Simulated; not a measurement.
## Pressure against volume in SrAl2O5

The structure comes from a proposed guess, relaxed at this level; another structure or a mixture of phases may lie lower.

Level of theory: DFT PBE, scalar-relativistic, plane waves, PAW. Cutoff 420 eV, Γ-centred 6×2×4 mesh (16-atom cell), Gaussian smearing of 0.02 eV, no spin polarisation.

```
CELL_PARAMETERS angstrom
3.51335 0.00000 0.00000
0.00000 10.65754 0.00000
0.00000 0.00000 5.90266
ATOMIC_POSITIONS crystal
Sr 0.00000 0.50000 0.94193
Sr 0.50000 0.00000 0.05807
Al 0.50000 0.64601 0.51156
Al 0.50000 0.35399 0.51156
Al 0.00000 0.14601 0.48844
Al 0.00000 0.85399 0.48844
O 0.50000 0.57105 0.22396
O 0.50000 0.42895 0.22396
O 0.50000 0.50000 0.66469
O 0.00000 0.69124 0.60987
O 0.00000 0.30876 0.60987
O 0.00000 0.07105 0.77604
O 0.00000 0.92895 0.77604
O 0.00000 0.00000 0.33531
O 0.50000 0.19124 0.39013
O 0.50000 0.80876 0.39013
```

The cell was set to several volumes, with shape and atoms relaxed at each where symmetry leaves them free. Pressure is positive in compression, and energies count from the lowest row.

| row | V (Å³/atom) | P (GPa) | ΔE (meV/atom) | gap on mesh (eV) |
| --- | --- | --- | --- | --- |
| 1 | 12.156 | 15.36 | 71.7 | 4.04 |
| 2 | 12.570 | 10.62 | 38.3 | 3.91 |
| 3 | 12.985 | ? | ? | ? |
| 4 | 13.399 | 3.04 | 3.9 | 3.68 |
| 5 | 13.814 | -0.01 | 0.0 | 3.57 |
| 6 | 14.228 | -2.60 | 3.4 | 3.47 |
| 7 | 14.642 | -4.86 | 13.2 | 3.37 |
| 8 | 15.195 | -7.39 | 34.4 | 3.24 |

Task: Find B = −V·ΔP/ΔV from rows 4 and 6 and from rows 1 and 2, and from the two its slope B′ and its value B0 at zero pressure.

Result: Rows 4 and 6 give −(13.399 + 14.228)/2 × (-2.60 − (3.04))/(14.228 − 13.399) = 94.0 GPa at a mean pressure of 0.22 GPa. Rows 1 and 2 give −(12.156 + 12.570)/2 × (10.62 − (15.36))/(12.570 − 12.156) = 141.5 GPa at a mean pressure of 12.99 GPa. So B′ = (141.5 − 94.0)/(12.99 − (0.22)) = 3.72 and B0 = 94.0 − 3.72 × (0.22) = 93.2 GPa. A third-order Birch–Murnaghan fit to all the energies gives B0 = 93.6 GPa and B′ = 3.9.

Task: Estimate the pressure and energy of row 3.

Result: From row 5, V0 = 13.814 × (1 + (-0.01)/93.2) = 13.813 Å³/atom. Murnaghan's form P = (B0/B′)·[(V0/V)^B′ − 1] gives (93.2/3.72) × [(13.813/12.985)^3.72 − 1] = 6.48 GPa; the computed pressure is 6.55 GPa, so the estimate is off by -0.07 GPa. The work of compression from row 4, with the mean of the two pressures, gives ΔE = 3.9 + (6.48 + 3.04)/2 × (13.399 − 12.985)/160.2 × 1000 = 16.2 meV/atom (1 eV/Å³ = 160.2 GPa); the computed value is 16.1 meV/atom.

Task: Fit the gap against pressure through the other rows and estimate it at the computed pressure of row 3.

Result: Over the 7 rows the mean pressure is 2.0229 GPa and the mean gap is 3.611 eV. The sums of products of deviations are S_xx = 414.3 and S_xy = 14.25, so the slope is 14.25/414.3 = 0.0344 (r = 0.99, rms misfit 0.03 eV). At 6.55 GPa the line gives 3.611 + (0.0344) × (6.55 − 2.0229) = 3.77 eV. The computed value is 3.79 eV, so the line is off by -0.02 eV, less than the largest miss among the fitted rows (0.05 eV).

Kohn–Sham gaps at this level usually fall short of measured ones. All volumes keep the k mesh of the relaxed cell. A later test with randomly moved atoms came back to the same energy, though modes that don't fit the test's cell weren't probed.

The formula has one oxygen too many for a simple oxide of Sr²⁺ and Al³⁺, and the coordinates show where it goes: oxygen atoms pair up at a peroxide-like single-bond distance. With one peroxide group and three oxide ions per formula unit the charges balance, which explains how a gap can open without holes in the O 2p band.

The gap widens with compression in every row, but by less per GPa as pressure rises. The lattice stiffens as short-range repulsion grows, so each further GPa removes less volume; the straight line against pressure is therefore an average slope, not a constant coefficient. The widening itself probably reflects antibonding or cation-derived empty states being pushed up faster than the filled oxygen states. The peroxide σ* orbital is a natural candidate for the conduction-band edge, as its energy is sensitive to the O–O distance, but Sr and Al states could play the same part, and total gaps alone can't tell them apart.

Cost: 9 of the runs behind this (inputs of 16 atoms; 1 unconverged or failed) lasted 45 s to 2.5 min of wall time each (median 88 s), on one thread of Intel Xeon 6975P-C (Granite Rapids). Of these: PBE cell relaxation, 45 s; PBE fixed-volume relaxation (7 runs), 64 s to 2.5 min each. Launch command: `dft run input.yaml --threads 1 --pin off --max-ram 2560MiB --backend cpu --events-out ev --progress --plain --runs-dir out`. The times give a sense of scale, and aren't a controlled comparison. The hosts were shared, so the times are rough. The program was a development build.
